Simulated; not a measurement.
# SiO2: what a guessed cell relaxes into

Where does this trial cell of SiO2 go when cell and atoms are let free?

Computed with an electronic-structure code (DFT PBE+D3(BJ), scalar-relativistic, plane waves, PAW, unless a step's input says otherwise).

1 further run of the same task is left out (it didn't finish).

### 1 The structure to begin with

The structure is trigonal, space group R-3m (No. 166). The conventional cell has a = 2.612 Å, b = 2.612 Å, c = 13.146 Å, α = 90.00°, β = 90.00°, γ = 120.00°. Si (site symmetry -3m) has 6 O at 1.75 Å as nearest neighbours. Around O (site symmetry 3m) lie 3 Si at 1.75 Å.

Coordinates:

```cif
data_structure
_symmetry_space_group_name_H-M 'P 1'
_symmetry_Int_Tables_number 1
_cell_length_a 4.6343
_cell_length_b 4.6343
_cell_length_c 4.6343
_cell_angle_alpha 32.742
_cell_angle_beta 32.742
_cell_angle_gamma 32.742
_cell_volume 25.90
loop_
_atom_site_label
_atom_site_type_symbol
_atom_site_fract_x
_atom_site_fract_y
_atom_site_fract_z
_atom_site_occupancy
Si1 Si 0.50000 0.50000 0.50000 1
O1 O 0.90073 0.90073 0.90073 1
O2 O 0.09927 0.09927 0.09927 1
```

A structure generator made this guess: sheets of the NiO2 type stacked in turn (R-3m, No. 166). The dimensions are guesses.

### 2 The guess as it stands, on a coarse mesh

input.yaml

```yaml
crystal:
  lattice:
    - [1.30619372, 0.7541313, 4.38198203]
    - [-1.30619372, 0.7541313, 4.38198203]
    - [0.0, -1.5082626, 4.38198203]
  atoms:
    - { symbol: Si, position: [0.5, 0.5, 0.5] }
    - { symbol: O, position: [0.90072985, 0.90072985, 0.90072985] }
    - { symbol: O, position: [0.09927015, 0.09927015, 0.09927015] }
basis:
  ecutwfc: 420
kpoints:
  mp_grid: { grid: [6, 6, 6] }
hamiltonian:
  xc: pbe
  dispersion: d3bj
scf:
  occupations: { method: gaussian, width: 0.1 }
  lower_state_search: "off"
output:
  forces: true
  stress: true
  eigenvalues: true
```

The run is started by

```console
dft run input.yaml --threads 1 --pin off --max-ram 2560MiB --backend cpu --events-out ev --progress --plain --runs-dir out
```

The log of the run:

```text
[... 32 lines left out ...]
SCF 1 converged in 6 iterations: F = -1773.414609 eV  dr2 = 8.23e-9
SCF converged after 6 iterations
Free energy (F): -1773.414609 eV
Harris-Foulkes:  -1773.414609 eV  (|F-HF|=4.65e-9)
Internal energy: -1773.414609 eV  (E = F + TS)
E sigma→0 (E₀):  -1773.414609 eV
Fermi energy:    11.291222 eV
--- Per-component energies (eV) ---
  E_band       = -1.708524
  E_kinetic    = 412.448161
  E_local      = -809.385861  (includes V_loc(G=0)·N_el)
  E_nonlocal   = 119.454775
  E_hartree    = 297.189430
  E_xc         = -207.855813
  E_vxc        = -242.155615  (∫ρ·V_xc dr)
  E_paw        = -831.055998  (= ΣΔE_a)
  E_vpaw       = -76.453867  (= ΣTr[D̂ρ^β])
  E_aug_tail   = 0.005125  (compensation charges beyond the density's cutoff)
  E_ewald      = -753.587866
  E_disp       = -0.626561  (pairwise vdW)
  E_smearing   = -0.000000  (= −TS)
  E_closure    = -0.000000  (closes the sum)
  Σ components = -1773.414609   (vs F -1773.414609, Δ=0.00e0)
--- Forces (eV/Å), atoms counted from 1 ---
  atom   1  Si    -0.00000000     0.00000000     0.00000000
  atom   2  O      0.00000000     0.00000000     1.24123921
  atom   3  O     -0.00000000    -0.00000000    -1.24123921
  max |Σ_I F_I| component: 9.25e-18 eV/Å
--- Stress (GPa, compression-positive) ---
       26.606865      -0.000000       0.000000
        0.000000      26.606865       0.000000
        0.000000       0.000000      24.699993
  P = ⅓ Tr σ = 25.9712 GPa (259.712 kbar)
--- Band table (eV; the first three rows and the last of 32) ---
  k-point 0: bands = ["-14.8503", "-10.3824", "1.5895", "5.0060", "5.0060", "6.2165", "6.2165", "7.4096", "14.8220", "16.7045", "21.7596", "21.7596"]
  k-point 1: bands = ["-14.3211", "-10.1953", "1.9362", "2.8564", "4.4075", "4.8338", "6.1634", "7.7516", "16.3330", "17.8839", "20.0588", "22.5481"]
  k-point 2: bands = ["-12.9150", "-9.9861", "-0.1306", "1.5070", "3.5376", "4.1248", "5.8392", "7.3578", "16.7604", "17.8502", "20.8944", "22.2440"]
  k-point 31: bands = ["-14.7408", "-10.6789", "3.1771", "4.9381", "4.9381", "5.5479", "6.2984", "6.2984", "15.9913", "16.3121", "21.0970", "21.7239"]
```

Wall time 1.1 s (1 thread of AMD EPYC 7R43 (Zen 3), shared host); peak memory 0.32 GiB.

From the probe: pressure 26.0 GPa, largest force 1.24 eV/Å, gap on this mesh 7.06 eV. A guess like this is first relaxed loosely on the coarse mesh.

### 3 Coarse relaxation

Changes to input.yaml since step 2:

```diff
@@ -23 +23,6 @@
   eigenvalues: true
+relax:
+  adjacent_minimum: "off"
+  f_tol: 0.04
+  max_steps: 70
+  cell: { stress_tol: 0.4 }
```

The run is started by

```console
dft run input.yaml --threads 1 --pin off --max-ram 2560MiB --backend cpu --events-out ev --progress --plain --runs-dir out
```

The log of the run:

```text
Warning: RAYON_NUM_THREADS=1 ignored (pool sized by the plan → 1); use --threads N
basis.fft_grid_basis auto: the FFT boxes are laid along the combinations [[1, 0, -1], [0, 1, -1], [0, 0, 1]] of the cell's own vectors, 2.612, 2.612 and 4.634 Å long. The dense box has 18×18×32 points. Along the cell's own vectors, as sized, it would have 32×32×32, 3.16 times as many. Of the 12 symmetry operations that the crystal satisfies within crystal.symmetry.tolerance (time reversal apart; of a slab, those that keep its plane) the dense box along the cell's own vectors carries 12, and the one as laid loses 8 of those. basis.fft_grid_basis: typed keeps the cell's own vectors: state it where this run's energies or levels are differenced outside the engine with another run's, or held beside a run that keeps those vectors.
Engine: dft, x86_64-unknown-linux-gnu
Pseudopotentials: kind: paw
Pseudopotential: Si, paw, valence charge 4, recommended cutoff 420 eV (normal), Si.paw
Pseudopotential: O, paw, valence charge 6, recommended cutoff 420 eV (normal), O.paw
Functional definition: PBE
  parameter kappa = 0.804
  parameter beta = 0.06672455060314922
  exchange = pbe_x(kappa = kappa, mu = beta*pi^2/3)
  correlation = pbe_c(beta = beta)
Crystal: 3 atoms, lattice volume = 25.899 Å³
Basis set: ecut = 420 eV, 501 PW (Γ), FFT grids on a1−a3, a2−a3, a3, exchange–correlation on 36×36×64 points (8 copies of the dense FFT grid, shifted against one another)
Bands: 12, of which v1, the nominal top of the filled ones, is band 8 counted from 1 (7 counted from 0)
Symmetry: 12 space group operations
Space group: R-3m (ITA 166), of the structure as read, at distance tolerance 3.0e-5 Å
k-points: 32 of 216
Non-local potential: Si, projectors of the file, l = 0: 2, l = 1: 2, l = 2: 2
Non-local potential: O, projectors of the file, l = 0: 2, l = 1: 2, l = 2: 1
PAW form: soft (Blöchl's): semilocal exchange-correlation on the pseudo side does not see the compensation charge
PAW one-centre angular grid: Si, 110 points (default); XC on 64 Gauss nodes
PAW one-centre angular grid: O, 110 points (default); XC on 64 Gauss nodes
Initial density: superposition of atomic densities (neutral atoms: chi_scale 0, normalization atom), corrected by the library's trained network
Initial wavefunctions: pseudopotential atomic-orbital guess
Functional: x = pbe(κ = 0.804, μ = 0.2195149727645171), c = pbe(β = 0.06672455060314922)
SCF iter   1: F=—  HF=-1773.414392 eV  |F-HF|=—  |Δ(HF+E_count)|=         —  Δρ=3.72e-3  dr2=2.69e-3  ethr=1.77e-3  ⟨swp⟩=6.1  Hψ=2750  notcnv=0
preconditioner: auto → none  [insulator: Δε(μ)=7.075 eV  Ē_g=19.836 eV  σ=0.100 eV  W_gap=1.00  n_scr=2 (ndim 8)  ℏωp=29.2 eV  f_vac=0.076  D(μ)=0.00/eV (n_scr^D=0)  ε∞_Penn≈3.2]
SCF iter   2: F=—  HF=-1773.414460 eV  |F-HF|=—  |Δ(HF+E_count)|=   6.73e-5  Δρ=1.46e-3  dr2=2.50e-4  ethr=1.68e-5  ⟨swp⟩=2.2  Hψ=867  notcnv=0
SCF iter   3: F=—  HF=-1773.414591 eV  |F-HF|=—  |Δ(HF+E_count)|=   1.31e-4  Δρ=7.44e-4  dr2=4.44e-5  ethr=1.56e-6  ⟨swp⟩=2.3  Hψ=601  notcnv=0
SCF iter   4: F=—  HF=-1773.414606 eV  |F-HF|=—  |Δ(HF+E_count)|=   1.47e-5  Δρ=2.17e-4  dr2=6.75e-6  ethr=2.78e-7  ⟨swp⟩=2.1  Hψ=587  notcnv=0
SCF iter   5: F=—  HF=-1773.414609 eV  |F-HF|=—  |Δ(HF+E_count)|=   2.83e-6  Δρ=3.71e-5  dr2=1.57e-7  ethr=4.22e-8  ⟨swp⟩=2.1  Hψ=599  notcnv=0
SCF iter   6: F=-1773.414609 eV  HF=-1773.414609 eV  |F-HF|=4.65e-9  |Δ(HF+E_count)|=   2.09e-7  Δρ=4.77e-6  dr2=8.23e-9  ethr=6.25e-10  ⟨swp⟩=6.9  Hψ=2101  notcnv=0
SCF 1 converged in 6 iterations: F = -1773.414609 eV  dr2 = 8.23e-9
relax step   1: F+E_penalty+E_count = -1773.41460885 eV  Δ(F+E_penalty+E_count) = +0.000e0 eV  max|allowed force component| = 1.241e0 eV/Å  Δτ_max = 0.0000 Å  P = +25.971 GPa  Ω = 25.899 Å³  (6 SCF iters, dr2 threshold 1.00e-7 eV, accepted)
Crystal: 3 atoms, lattice volume = 27.727 Å³
Basis set: ecut = 420 eV, 549 PW (Γ), FFT grids on a1−a3, a2−a3, a3, exchange–correlation on 36×36×64 points (8 copies of the dense FFT grid, shifted against one another)
Initial density: handed on by an earlier stage of this run
Initial wavefunctions: those handed on with the density
iter 1 solved again at ethr=1.87e-4 eV; its pass at ethr=3.10e-3 eV (dr2=2.99e-2 eV) is discarded
SCF iter   1: F=—  HF=-1773.545189 eV  |F-HF|=—  |Δ(HF+E_count)|=         —  Δρ=1.18e-2  dr2=2.99e-2  ethr=1.87e-4  ⟨swp⟩=1.2  Hψ=3033  notcnv=0
preconditioner: auto → none  [insulator: Δε(μ)=6.762 eV  Ē_g=19.364 eV  σ=0.100 eV  W_gap=1.00  n_scr=2 (ndim 8)  ℏωp=28.2 eV  f_vac=0.125  D(μ)=0.00/eV (n_scr^D=0)  ε∞_Penn≈3.1]
SCF iter   2: F=—  HF=-1773.538396 eV  |F-HF|=—  |Δ(HF+E_count)|=   6.79e-3  Δρ=5.66e-3  dr2=3.15e-3  ethr=1.87e-4  ⟨swp⟩=2.2  Hψ=722  notcnv=0
SCF iter   3: F=—  HF=-1773.538297 eV  |F-HF|=—  |Δ(HF+E_count)|=   9.88e-5  Δρ=2.35e-3  dr2=6.06e-4  ethr=1.97e-5  ⟨swp⟩=2.1  Hψ=557  notcnv=0
SCF iter   4: F=—  HF=-1773.538484 eV  |F-HF|=—  |Δ(HF+E_count)|=   1.87e-4  Δρ=9.81e-4  dr2=1.55e-4  ethr=3.79e-6  ⟨swp⟩=2.2  Hψ=583  notcnv=0
SCF iter   5: F=—  HF=-1773.538447 eV  |F-HF|=—  |Δ(HF+E_count)|=   3.71e-5  Δρ=2.20e-4  dr2=8.12e-6  ethr=9.70e-7  ⟨swp⟩=2.7  Hψ=582  notcnv=0
SCF iter   6: F=-1773.538450 eV  HF=-1773.538450 eV  |F-HF|=8.11e-8  |Δ(HF+E_count)|=   3.06e-6  Δρ=2.39e-5  dr2=7.59e-8  ethr=1.87e-9  ⟨swp⟩=5.9  Hψ=2493  notcnv=0
SCF 2 converged in 6 iterations: F = -1773.538450 eV  dr2 = 7.59e-8
relax step   2: F+E_penalty+E_count = -1773.53845027 eV  Δ(F+E_penalty+E_count) = -1.238e-1 eV  max|allowed force component| = 1.007e0 eV/Å  Δτ_max = 0.0360 Å  P = +14.456 GPa  Ω = 27.727 Å³  energy of the carried Pulay correction = -9.602e-3 eV  (6 SCF iters, dr2 threshold 3.00e-7 eV, accepted)
Crystal: 3 atoms, lattice volume = 28.985 Å³
Basis set: ecut = 420 eV, 579 PW (Γ), FFT grids on a1−a3, a2−a3, a3, exchange–correlation on 36×36×64 points (8 copies of the dense FFT grid, shifted against one another)
iter 1 solved again at ethr=1.41e-4 eV; its pass at ethr=3.10e-3 eV (dr2=2.25e-2 eV) is discarded
SCF iter   1: F=—  HF=-1773.600273 eV  |F-HF|=—  |Δ(HF+E_count)|=         —  Δρ=9.45e-3  dr2=2.30e-2  ethr=1.41e-4  ⟨swp⟩=1.1  Hψ=2817  notcnv=0
preconditioner: auto → none  [insulator: Δε(μ)=6.261 eV  Ē_g=18.853 eV  σ=0.100 eV  W_gap=1.00  n_scr=2 (ndim 8)  ℏωp=27.6 eV  f_vac=0.124  D(μ)=0.00/eV (n_scr^D=0)  ε∞_Penn≈3.1]
SCF iter   2: F=—  HF=-1773.592978 eV  |F-HF|=—  |Δ(HF+E_count)|=   7.29e-3  Δρ=3.34e-3  dr2=1.58e-3  ethr=1.41e-4  ⟨swp⟩=2.2  Hψ=736  notcnv=0
SCF iter   3: F=—  HF=-1773.592668 eV  |F-HF|=—  |Δ(HF+E_count)|=   3.10e-4  Δρ=1.05e-3  dr2=1.87e-4  ethr=9.85e-6  ⟨swp⟩=2.0  Hψ=555  notcnv=0
SCF iter   4: F=—  HF=-1773.592629 eV  |F-HF|=—  |Δ(HF+E_count)|=   3.85e-5  Δρ=4.25e-4  dr2=2.57e-5  ethr=1.17e-6  ⟨swp⟩=2.8  Hψ=657  notcnv=0
SCF iter   5: F=—  HF=-1773.592637 eV  |F-HF|=—  |Δ(HF+E_count)|=   7.26e-6  Δρ=4.70e-5  dr2=3.10e-7  ethr=1.61e-7  ⟨swp⟩=2.4  Hψ=595  notcnv=0
SCF iter   6: F=-1773.592637 eV  HF=-1773.592637 eV  |F-HF|=3.36e-9  |Δ(HF+E_count)|=   4.21e-7  Δρ=5.99e-6  dr2=3.52e-9  ethr=1.87e-9  ⟨swp⟩=6.9  Hψ=2148  notcnv=0
SCF 3 converged in 6 iterations: F = -1773.592637 eV  dr2 = 3.52e-9
relax step   3: F+E_penalty+E_count = -1773.59263705 eV  Δ(F+E_penalty+E_count) = -5.419e-2 eV  max|allowed force component| = 3.834e-1 eV/Å  Δτ_max = 0.0046 Å  P = +3.091 GPa  Ω = 28.985 Å³  energy of the carried Pulay correction = -1.584e-2 eV  (6 SCF iters, dr2 threshold 3.00e-7 eV, accepted)
[... from here on, the SCF cycles and remarks between the steps are left out ...]
relax step   4: F+E_penalty+E_count = -1773.59613852 eV  Δ(F+E_penalty+E_count) = -3.501e-3 eV  max|allowed force component| = 1.499e-1 eV/Å  Δτ_max = 0.0137 Å  P = -0.147 GPa  Ω = 29.101 Å³  energy of the carried Pulay correction = -1.640e-2 eV  (5 SCF iters, dr2 threshold 3.00e-7 eV, accepted)
relax step   5: F+E_penalty+E_count = -1773.59723283 eV  Δ(F+E_penalty+E_count) = -1.094e-3 eV  max|allowed force component| = 2.823e-3 eV/Å  Δτ_max = 0.0043 Å  P = +0.019 GPa  Ω = 29.139 Å³  energy of the carried Pulay correction = -1.659e-2 eV  (4 SCF iters, dr2 threshold 3.00e-7 eV, accepted)
relax step   6: F+E_penalty+E_count = -1773.63440093 eV  Δ(F+E_penalty+E_count) = -3.717e-2 eV  max|allowed force component| = 1.539e-2 eV/Å  Δτ_max = 0.0000 Å  P = +2.027 GPa  Ω = 29.139 Å³  stress off target by 2.89e0 GPa  SCF on the basis re-selected at this cell (its energy is not comparable with the rows above)  (6 SCF iters)
relax step   7: F+E_penalty+E_count = -1773.63761194 eV  Δ(F+E_penalty+E_count) = -3.211e-3 eV  max|allowed force component| = 2.319e-2 eV/Å  Δτ_max = 0.0122 Å  P = +0.551 GPa  Ω = 29.718 Å³  energy of the carried Pulay correction = -3.324e-3 eV  (5 SCF iters, dr2 threshold 3.00e-7 eV, accepted)
relax step   8: F+E_penalty+E_count = -1773.63661145 eV  Δ(F+E_penalty+E_count) = +1.000e-3 eV  max|allowed force component| = 4.014e-3 eV/Å  Δτ_max = 0.0120 Å  P = +0.006 GPa  Ω = 30.184 Å³  energy of the carried Pulay correction = -6.393e-3 eV  (4 SCF iters, dr2 threshold 3.00e-7 eV, accepted)
relax step   9: F+E_penalty+E_count = -1773.64406088 eV  Δ(F+E_penalty+E_count) = -7.449e-3 eV  max|allowed force component| = 1.642e-3 eV/Å  Δτ_max = 0.0000 Å  P = +0.149 GPa  Ω = 30.184 Å³  stress off target by 6.58e-1 GPa  SCF on the basis re-selected at this cell (its energy is not comparable with the rows above)  (5 SCF iters)
relax step  10: F+E_penalty+E_count = -1773.64323083 eV  Δ(F+E_penalty+E_count) = +8.301e-4 eV  max|allowed force component| = 1.915e-4 eV/Å  Δτ_max = 0.0072 Å  P = +0.036 GPa  Ω = 30.460 Å³  energy of the carried Pulay correction = -1.531e-3 eV  (4 SCF iters, dr2 threshold 3.00e-7 eV, accepted)
iter 1 solved again at ethr=7.16e-7 eV; its pass at ethr=3.10e-3 eV (dr2=1.15e-4 eV) is discarded
SCF iter   1: F=—  HF=-1773.644586 eV  |F-HF|=—  |Δ(HF+E_count)|=         —  Δρ=1.60e-4  dr2=5.71e-7  ethr=7.16e-7  ⟨swp⟩=3.1  Hψ=3885  notcnv=0
preconditioner: auto → none  [insulator: Δε(μ)=6.220 eV  Ē_g=18.621 eV  σ=0.100 eV  W_gap=1.00  n_scr=2 (ndim 8)  ℏωp=26.9 eV  f_vac=0.145  D(μ)=0.00/eV (n_scr^D=0)  ε∞_Penn≈3.1]
SCF iter   2: F=—  HF=-1773.644688 eV  |F-HF|=—  |Δ(HF+E_count)|=   1.01e-4  Δρ=7.84e-5  dr2=1.51e-7  ethr=3.57e-9  ⟨swp⟩=2.8  Hψ=693  notcnv=0
SCF iter   3: F=—  HF=-1773.644716 eV  |F-HF|=—  |Δ(HF+E_count)|=   2.87e-5  Δρ=2.62e-5  dr2=3.53e-8  ethr=9.46e-10  ⟨swp⟩=2.0  Hψ=575  notcnv=0
SCF iter   4: F=-1773.644719 eV  HF=-1773.644719 eV  |F-HF|=7.77e-9  |Δ(HF+E_count)|=   2.78e-6  Δρ=1.93e-6  dr2=3.39e-10  ethr=1.20e-11  ⟨swp⟩=5.3  Hψ=2254  notcnv=0
SCF 11 converged in 4 iterations: F = -1773.644719 eV  dr2 = 3.39e-10
relax step  11: F+E_penalty+E_count = -1773.64471907 eV  Δ(F+E_penalty+E_count) = -1.488e-3 eV  max|allowed force component| = 4.099e-4 eV/Å  Δτ_max = 0.0000 Å  P = +0.066 GPa  Ω = 30.460 Å³  stress off target by 2.26e-1 GPa  SCF on the basis re-selected at this cell (its energy is not comparable with the rows above)  (4 SCF iters)
basis re-selected at this cell: Δ(F+E_penalty+E_count) = -1.488e-3 eV, ΔP = +0.030 GPa vs the last step (what re-selecting the basis moved, of the pressure what is left beyond the Pulay correction that the steps carried, after the strain that the cell walked since its last selection, with what the two solves' SCF thresholds leave and, on support functions, any second-order correction that the steps lacked; it is no measure of the basis error at this ecutwfc). This SCF's stress stands 2.26e-1 GPa from its target on what of the cell is left free (relax.cell.stress_tol is 4.00e-1 GPa) and its largest allowed force component is 4.10e-4 eV/Å (relax.f_tol is 4.00e-2 eV/Å): within both
SCF converged after 4 iterations
Free energy (F): -1773.644719 eV
Harris-Foulkes:  -1773.644719 eV  (|F-HF|=7.77e-9)
Internal energy: -1773.644719 eV  (E = F + TS)
E sigma→0 (E₀):  -1773.644719 eV
Fermi energy:    8.276904 eV
--- Per-component energies (eV) ---
  E_band       = -33.036228
  E_kinetic    = 404.963712
  E_local      = -957.909933  (includes V_loc(G=0)·N_el)
  E_nonlocal   = 117.980821
  E_hartree    = 358.409434
  E_xc         = -206.000035
  E_vxc        = -239.700973  (∫ρ·V_xc dr)
  E_paw        = -829.906440  (= ΣΔE_a)
  E_vpaw       = -75.193650  (= ΣTr[D̂ρ^β])
  E_aug_tail   = 0.005053  (compensation charges beyond the density's cutoff)
  E_ewald      = -660.660801
  E_disp       = -0.526529  (pairwise vdW)
  E_smearing   = -0.000000  (= −TS)
  E_closure    = 0.000000  (closes the sum)
  Σ components = -1773.644719   (vs F -1773.644719, Δ=0.00e0)
--- Forces (eV/Å), atoms counted from 1 ---
  atom   1  Si    -0.00000000     0.00000000    -0.00000000
  atom   2  O      0.00000000    -0.00000000     0.00040993
  atom   3  O      0.00000000     0.00000000    -0.00040993
  max |Σ_I F_I| component: 5.26e-31 eV/Å
--- Stress (GPa, compression-positive) ---
       -0.013999       0.000000      -0.000000
        0.000000      -0.013999       0.000000
       -0.000000       0.000000       0.226164
  P = ⅓ Tr σ = 0.0661 GPa (0.661 kbar)
--- Band table (eV; the first three rows and the last of 32) ---
  k-point 0: bands = ["-16.2043", "-12.3759", "-0.0019", "2.9651", "2.9651", "4.0144", "4.0144", "4.8133", "11.3856", "13.5506", "17.8492", "18.4884"]
  k-point 1: bands = ["-15.7247", "-12.2034", "0.1948", "0.9482", "2.3782", "2.7663", "4.0027", "5.1546", "12.8713", "14.7093", "16.6148", "19.3189"]
  k-point 2: bands = ["-14.4621", "-11.9982", "-1.9460", "-0.3977", "1.5407", "2.3140", "3.7394", "4.8582", "13.5894", "14.8354", "17.8113", "18.9807"]
  k-point 31: bands = ["-16.1681", "-12.4722", "0.7007", "2.9455", "2.9455", "3.8095", "4.0385", "4.0385", "12.2601", "13.3688", "16.9256", "18.4789"]
--- Relaxed structure (8 steps of the walk, 8 accepted, 3 SCFs on fresh bases) ---
  F+E_penalty+E_count = -1773.64471907 eV   max|allowed force component| = 4.099e-4 eV/Å   (the final SCF, on the basis selected at the relaxed cell)
  cell:  # Å, volume = 30.4601 Å³
    - [1.3428855362019974, 0.7753153258170782, 4.875992934121632]
    - [-1.3428855362019974, 0.7753153258170782, 4.875992934121632]
    - [7.911114218330829e-17, -1.5506306516341564, 4.875992934121632]
  atoms:
    - { symbol: Si, position: [0.5000000000000001, 0.5000000000000001, 0.5000000000000001] }
    - { symbol: O, position: [0.8959627055325784, 0.8959627055325782, 0.8959627055325783] }
    - { symbol: O, position: [0.10403729446742181, 0.10403729446742178, 0.1040372944674218] }
```

It took 12 s on 1 thread of AMD EPYC 7R43 (Zen 3), shared host; peak memory 0.34 GiB.

The steps of the relaxation:

| step | E - E(step 1) (eV/cell) | largest force component (eV/Å) | pressure (GPa) | volume (Å³) |
| --- | --- | --- | --- | --- |
| 1 | 0.0000 | 1.2412 | 25.97 | 25.90 |
| 2 | -0.1238 | 1.0068 | 14.46 | 27.73 |
| 3 | -0.1780 | 0.3834 | 3.09 | 28.98 |
| 4 | -0.1815 | 0.1499 | -0.15 | 29.10 |
| 5 | -0.1826 | 0.0028 | 0.02 | 29.14 |
| 6 | -0.2198 | 0.0154 | 2.03 | 29.14 |
| 7 | -0.2230 | 0.0232 | 0.55 | 29.72 |
| 8 | -0.2220 | 0.0040 | 0.01 | 30.18 |
| 9 | -0.2295 | 0.0016 | 0.15 | 30.18 |
| 10 | -0.2286 | 0.0002 | 0.04 | 30.46 |
| 11 | -0.2301 | 0.0004 | 0.07 | 30.46 |

Step 1 is the start. Steps 6, 9, 11 each repeat the geometry before them on a plane-wave basis chosen anew, so the energy can jump there without any move. The walk judges its steps with a correction for the finite basis (Pulay term) that this column leaves out, so accepted steps can climb here and lower ones be refused.

Lengths and angles in the start's conventional setting:

|  | before | after | change |
| --- | --- | --- | --- |
| a (Å) | 2.612 | 2.686 | +2.8 % |
| b (Å) | 2.612 | 2.686 | +2.8 % |
| c (Å) | 13.146 | 14.628 | +11.3 % |
| volume (Å³/atom) | 8.63 | 10.15 | +17.6 % |
| shortest distance (Å) | 1.749 | 1.801 | +3.0 % |
| space group (0.01 Å) | R-3m | R-3m | same |

The run keeps the 12 symmetry operations of the start, so it could not have lowered the symmetry.

(Part 1 of 2 ends here.)
